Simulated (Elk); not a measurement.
The nuclei carry fractional charges, and the cell as many electrons: an alchemical model of alloying.

Elk 11.2.3 (with local patches), all-electron APW+lo, PBE, scalar-relativistic bands, R·Kmax = 7.5, lmax = 8, energies extrapolated to zero smearing, Fermi–Dirac smearing of 0.082 eV, spheres of 2.47 bohr, meshes bcc 17×17×17, fcc 16×16×16, hcp 16×16×9; all structures at 16.04 Å³/atom, hcp at c/a = 1.62. For eight real non-magnetic metals such differences agreed with a second LAPW code within 2 meV/atom on the same meshes, but the meshes themselves leave up to 10 meV/atom. N(EF) comes from the interpolated density of states. The volume was set, not relaxed.

```json
{"structure": "bcc", "E − E(bcc, no spin) (meV/atom)": "0.0", "N(EF), interpolated DOS (states/eV/atom)": "2.27"}
{"structure": "fcc", "E − E(bcc, no spin) (meV/atom)": "67.2", "N(EF), interpolated DOS (states/eV/atom)": "1.88"}
{"structure": "hcp", "E − E(bcc, no spin) (meV/atom)": "83.9", "N(EF), interpolated DOS (states/eV/atom)": "1.99"}
```

Question: Which nuclear charge gives this table?

Answer: Z = 22.54, between Ti and V. This is the case that was computed; others weren't tested.

Time and hardware: 3 timed runs behind this needed 17 to 48 s of wall time each, on one thread of Arm Neoverse N1. Launch command: `OMP_NUM_THREADS=1 elk`. The hosts were shared, so the times are rough.
